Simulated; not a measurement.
Method: DFT PBE, scalar-relativistic, plane waves, PAW. All cells share a 420 eV cutoff and Γ-centred k meshes spaced about 0.3 Å⁻¹ or finer (0.25 for metals, 2π included). No spin polarisation.

Structures of Ti3Te3Mo2, relaxed with PBE:

A.

```cif
data_structure
_symmetry_space_group_name_H-M 'Pmmm'
_symmetry_Int_Tables_number 47
_cell_length_a 3.5015
_cell_length_b 4.5148
_cell_length_c 9.3307
_cell_angle_alpha 90.000
_cell_angle_beta 90.000
_cell_angle_gamma 90.000
_cell_volume 147.50
loop_
_atom_site_label
_atom_site_type_symbol
_atom_site_symmetry_multiplicity
_atom_site_Wyckoff_symbol
_atom_site_fract_x
_atom_site_fract_y
_atom_site_fract_z
_atom_site_occupancy
Ti1 Ti 1 b 0.50000 0.00000 0.00000 1
Ti2 Ti 1 g 0.00000 0.50000 0.50000 1
Ti3 Ti 1 e 0.00000 0.50000 0.00000 1
Te1 Te 2 t 0.50000 0.50000 0.22978 1
Te2 Te 1 d 0.50000 0.00000 0.50000 1
Mo1 Mo 2 q 0.00000 0.00000 0.23924 1
```

B.

```cif
data_structure
_symmetry_space_group_name_H-M 'P-62m'
_symmetry_Int_Tables_number 189
_cell_length_a 7.4686
_cell_length_b 7.4686
_cell_length_c 3.4575
_cell_angle_alpha 90.000
_cell_angle_beta 90.000
_cell_angle_gamma 120.000
_cell_volume 167.02
loop_
_atom_site_label
_atom_site_type_symbol
_atom_site_symmetry_multiplicity
_atom_site_Wyckoff_symbol
_atom_site_fract_x
_atom_site_fract_y
_atom_site_fract_z
_atom_site_occupancy
Ti1 Ti 3 g 0.44048 0.00000 0.50000 1
Te1 Te 3 f 0.73407 0.00000 0.00000 1
Mo1 Mo 2 c 0.33333 0.66667 0.00000 1
```

C.

```cif
data_structure
_symmetry_space_group_name_H-M 'P4mm'
_symmetry_Int_Tables_number 99
_cell_length_a 3.4651
_cell_length_b 3.4651
_cell_length_c 12.5388
_cell_angle_alpha 90.000
_cell_angle_beta 90.000
_cell_angle_gamma 90.000
_cell_volume 150.55
loop_
_atom_site_label
_atom_site_type_symbol
_atom_site_symmetry_multiplicity
_atom_site_Wyckoff_symbol
_atom_site_fract_x
_atom_site_fract_y
_atom_site_fract_z
_atom_site_occupancy
Ti1 Ti 1 a 0.00000 0.00000 0.51044 1
Ti2 Ti 1 a 0.00000 0.00000 0.98385 1
Ti3 Ti 1 a 0.00000 0.00000 0.23942 1
Te1 Te 1 b 0.50000 0.50000 0.64020 1
Te2 Te 1 b 0.50000 0.50000 0.10842 1
Te3 Te 1 b 0.50000 0.50000 0.37483 1
Mo1 Mo 1 a 0.00000 0.00000 0.77409 1
Mo2 Mo 1 b 0.50000 0.50000 0.87875 1
```

With PBE the energies per atom relative to A are: B −50 meV, C −163 meV.

Question: Does r2SCAN, as single points on these cells at 500 eV, keep the order?

Answer: The order stays C < B < A.

| cell | group | coarse PBE screen (meV/atom, to 10) | PBE, fine mesh (meV/atom) | r2SCAN at the PBE cell (meV/atom) | r2SCAN pressure (GPa) | gap PBE (eV) | gap r2SCAN (eV) |
| --- | --- | --- | --- | --- | --- | --- | --- |
| A | Pmmm | 0 | 0 | 0 | -1.3 | 0.00 | 0.00 |
| B | P-62m | -30 | -50 | -65 | -0.9 | 0.00 | 0.00 |
| C | P4mm | -150 | -163 | -179 | -1.0 | 0.00 | 0.00 |

Energies count from A, gaps are read on the mesh, and pressure is positive in compression.

Spin–orbit coupling, which can matter for Te, is left out. Trial moments fell under 0.15 μB along the way in Pmmm, P-62m and P4mm; another start might hold them. With atoms moved at random, C came back. A and B had no clear such test and can be saddle points.

Wall time of the runs, where recorded: PBE single point (3 runs, 8 atoms), 62 to 93 s each on one thread; r2SCAN single point (3 runs, 8 atoms), 88 s to 2.5 min each on one thread; PBE cell relaxation (3 runs, 8 atoms), 3.6 to 6.3 min each on one thread; PBE phonon run, 13 min on 3 threads. They ran on Intel Xeon Platinum 8259CL (Skylake/Cascade Lake). Launch command of the longest: `dft run input.yaml --threads 3 --pin off --max-ram 7680MiB --backend cpu --events-out ev --progress --plain --runs-dir out`. The times give a sense of scale, and aren't a controlled comparison. The hosts were shared, so the times are rough. The program was a development build.
